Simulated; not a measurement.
input.yaml

```yaml
crystal:
  lattice:
    - [-1.9181181447, 1.9179649585, 1.3264839357]
    - [1.9179649585, -1.9181181447, 1.3264839357]
    - [3.1594710707, 3.1594710707, -1.3267644965]
  atoms:
    - { symbol: Mo, position: [0.9999597933, 4.02067e-05, 0.0] }
    - { symbol: Mo, position: [0.7500402067, 0.2499597933, 0.5] }
hamiltonian:
  xc: pbe
  pseudopotentials:
    kind: paw_fr
    paw:
      Mo: "pseudopotentials/Mo.paw"
basis:
  ecutwfc: 420
  fft_grid_basis: typed
kpoints:
  mp_grid: { grid: [14, 14, 7], shift: [0, 0, 0] }
magnetization:
  noncollinear: true
  spin_orbit: true
scf:
  occupations: { method: fermi_dirac, width: 0.1 }
output:
  write_density: true
  write_potential: true
  elf: true
  volumetric_format: npy
```

and its output:

```
Engine: dft, x86_64-unknown-linux-gnu
Pseudopotentials: kind: paw_fr
Pseudopotential: Mo, paw_fr, valence charge 14, recommended cutoff 420 eV (normal) 
Functional definition: PBE
  parameter kappa = 0.804
  parameter beta = 0.06672455060314922
  exchange = pbe_x(kappa = kappa, mu = beta*pi^2/3)
  correlation = pbe_c(beta = beta)
non-collinear run that drives no moment, with spin-orbit: no starting moment large enough to seed its density (crystal.atoms[].spin), no starting occupations that ask for one, no magnetisation constraint and no magnetic field, so the semilocal B_xc is pinned to zero
Crystal: 2 atoms, lattice volume = 32.153 Å³
Basis set: ecut = 420 eV, 607 PW (Γ)
Bands: 36, of which v1, the nominal top of the filled ones, is band 28 counted from 1 (27 counted from 0)
Symmetry: 4 space group operations + 4 with time reversal
Magnetic group: BNS 15.86 (UNI 93), of the structure as read, at distance tolerance 3.2e-5 Å
k-points: 372 of 1372
Projection manifold: j_resolved (fully-relativistic pseudo-atomic orbitals)
Non-local potential: Mo, projectors of the file, l = 0: 3, l = 1: 4, l = 2: 4, l = 3: 2
PAW form: soft (Blöchl's): semilocal exchange-correlation on the pseudo side does not see the compensation charge
PAW one-centre angular grid: Mo, 590 points (default); XC on 64 Gauss nodes
Initial density: superposition of atomic densities (chi_scale 0.1, normalization cell)
Initial wavefunctions: pseudopotential atomic-orbital guess
Functional: x = pbe(κ = 0.804, μ = 0.2195149727645171), c = pbe(β = 0.06672455060314922)
SCF iter   1: F=—  HF=-9915.098589 eV  |F-HF|=—  |Δ(HF+E_count)|=         —  Δρ=1.01e-1  dr2=3.31e0  dr2_m=0.00e0 (ungated)  ethr=3.10e-3  |M|=0.00e0 ∫|m|=0.00e0 μB  |m|>n=0.0e0 m-floor=0.0e0 τ_xc=0.0e0  β_m=0.30  ⟨swp⟩=6.0  Hψ=30857  notcnv=0
SCF iter   2: F=—  HF=-9914.506812 eV  |F-HF|=—  |Δ(HF+E_count)|=   5.92e-1  Δρ=7.31e-2  dr2=1.68e0  dr2_m=0.00e0 (ungated)  ethr=3.10e-3  |M|=0.00e0 ∫|m|=0.00e0 μB  |m|>n=0.0e0 m-floor=0.0e0 τ_xc=0.0e0  β_m=0.65  ⟨swp⟩=2.9  Hψ=12653  notcnv=0  defer=54
SCF iter   3: F=—  HF=-9913.949071 eV  |F-HF|=—  |Δ(HF+E_count)|=   5.58e-1  Δρ=5.77e-3  dr2=3.91e-3  dr2_m=0.00e0 (ungated)  ethr=3.10e-3  |M|=0.00e0 ∫|m|=0.00e0 μB  |m|>n=0.0e0 m-floor=0.0e0 τ_xc=0.0e0  β_m=0.79  ⟨swp⟩=2.1  Hψ=12620  notcnv=0  defer=54
SCF iter   4: F=—  HF=-9913.952045 eV  |F-HF|=—  |Δ(HF+E_count)|=   2.97e-3  Δρ=7.25e-4  dr2=1.58e-4  dr2_m=0.00e0 (ungated)  ethr=1.40e-5  |M|=0.00e0 ∫|m|=0.00e0 μB  |m|>n=0.0e0 m-floor=0.0e0 τ_xc=0.0e0  β_m=0.85  ⟨swp⟩=2.7  Hψ=12522  notcnv=0  defer=12
SCF iter   5: F=—  HF=-9913.952014 eV  |F-HF|=—  |Δ(HF+E_count)|=   3.10e-5  Δρ=8.90e-5  dr2=1.98e-6  dr2_m=0.00e0 (ungated)  ethr=5.65e-7  |M|=0.00e0 ∫|m|=0.00e0 μB  |m|>n=0.0e0 m-floor=0.0e0 τ_xc=0.0e0  β_m=0.83  ⟨swp⟩=2.1  Hψ=12016  notcnv=0  defer=12
SCF iter   6: F=—  HF=-9913.952014 eV  |F-HF|=—  |Δ(HF+E_count)|=   1.68e-7  Δρ=1.82e-5  dr2=7.54e-8  dr2_m=0.00e0 (ungated)  ethr=3.57e-10  |M|=0.00e0 ∫|m|=0.00e0 μB  |m|>n=0.0e0 m-floor=0.0e0 τ_xc=0.0e0  β_m=0.81  ⟨swp⟩=4.8  Hψ=24484  notcnv=0
SCF iter   7: F=-9913.952014 eV  HF=-9913.952014 eV  |F-HF|=2.29e-9  |Δ(HF+E_count)|=   1.96e-8  Δρ=3.16e-6  dr2=3.05e-9  dr2_m=0.00e0 (ungated)  ethr=2.69e-10  |M|=0.00e0 ∫|m|=0.00e0 μB  |m|>n=0.0e0 m-floor=0.0e0 τ_xc=0.0e0  ⟨swp⟩=1.0  Hψ=19390  notcnv=0
SCF 1 converged in 7 iterations: F = -9913.952014 eV  dr2 = 3.05e-9
SCF converged after 7 iterations
Magnetization: |M| = 0.0000 μB,  M = (+0.0000, +0.0000, +0.0000) μB
Absolute magnetization: 0.0000 μB (∫|m|)
  site 0: m = (+0.0000, +0.0000, +0.0000) μB, |m| = 0.0000 μB  (R = 1.09 Å)
  site 1: m = (+0.0000, +0.0000, +0.0000) μB, |m| = 0.0000 μB  (R = 1.09 Å)
Free energy (F): -9913.952014 eV
Harris-Foulkes:  -9913.952014 eV  (|F-HF|=2.29e-9)
Internal energy: -9913.902074 eV  (E = F + TS)
E sigma→0 (E₀):  -9913.927044 eV
Entropy (-TS):   -0.049939 eV (-24.970 meV/atom)
Fermi energy:    20.233051 eV
--- Per-component energies (eV) ---
  E_band       = -127.140187
  E_kinetic    = 881.501813
  E_local      = -1624.760245  (includes V_loc(G=0)·N_el)
  E_nonlocal   = 285.378855
  E_hartree    = 538.134877
  E_xc         = -366.641051
  E_vxc        = -457.578683  (∫ρ·V_xc dr)
  E_paw        = -6404.564571  (= ΣΔE_a)
  E_vpaw       = -287.953451  (= ΣTr[D̂ρ^β])
  E_aug_tail   = 0.000094  (compensation charges beyond the density's cutoff)
  E_ewald      = -3222.951847
  E_smearing   = -0.049939  (= −TS)
  E_closure    = 0.000000  (closes the sum)
  Σ components = -9913.952014   (vs F -9913.952014, Δ=0.00e0)
--- Band table (eV; the first three rows and the last of 372) ---
  k-point 0: bands = ["-40.7856", "-40.7856", "-40.5066", "-40.5066", "-16.5385", "-16.5385", "-15.8613", "-15.8613", "-14.2684", "-14.2684", "-13.4584", "-13.4584", "-13.3372", "-13.3372", "-13.1966", "-13.1966", "13.3302", "13.3302", "15.3629", "15.3629", "17.8398", "17.8398", "18.0526", "18.0526", "19.0918", "19.0918", "20.6856", "20.6856", "21.1194", "21.1194", "21.1496", "21.1496", "22.1575", "22.1575", "22.4159", "22.4159"]
  k-point 1: bands = ["-40.7721", "-40.7721", "-40.5208", "-40.5208", "-16.4993", "-16.4993", "-15.8895", "-15.8895", "-14.2281", "-14.2281", "-13.4572", "-13.4572", "-13.3565", "-13.3565", "-13.2397", "-13.2397", "13.5506", "13.5506", "15.4239", "15.4239", "17.8423", "17.8423", "18.0156", "18.0156", "19.2124", "19.2124", "20.3415", "20.3415", "21.2023", "21.2023", "21.3224", "21.3224", "21.5500", "21.5500", "22.2379", "22.2379"]
  k-point 2: bands = ["-40.7341", "-40.7341", "-40.5602", "-40.5602", "-16.3928", "-16.3928", "-15.9712", "-15.9712", "-14.1104", "-14.1104", "-13.5119", "-13.5119", "-13.3989", "-13.3989", "-13.3074", "-13.3074", "14.1542", "14.1542", "15.5353", "15.5353", "17.9011", "17.9011", "17.9712", "17.9712", "19.5280", "19.5280", "19.7026", "19.7026", "20.2291", "20.2291", "21.4232", "21.4232", "21.5371", "21.5371", "21.7172", "21.7172"]
  k-point 371: bands = ["-40.5783", "-40.5783", "-40.5783", "-40.5783", "-16.4357", "-16.4357", "-16.4281", "-16.4281", "-14.1256", "-14.1256", "-14.0829", "-14.0829", "-13.4170", "-13.4170", "-13.3814", "-13.3814", "15.4101", "15.4101", "15.4111", "15.4111", "16.9206", "16.9206", "16.9212", "16.9212", "21.3062", "21.3062", "21.3132", "21.3132", "22.0728", "22.0728", "22.0883", "22.0883", "23.6334", "23.6334", "23.6611", "23.6611"]
```

Command:

```sh
dft run input.yaml --threads 1 --pin off --max-ram 3584MiB --backend cpu --events-out ev --progress --plain --runs-dir out
```

On 1 thread of Intel(R) Xeon(R) Platinum 8259CL CPU @ 2.50GHz (Skylake/Cascade Lake) (shared host) this took about 110 s of wall time and 100 s of CPU time.
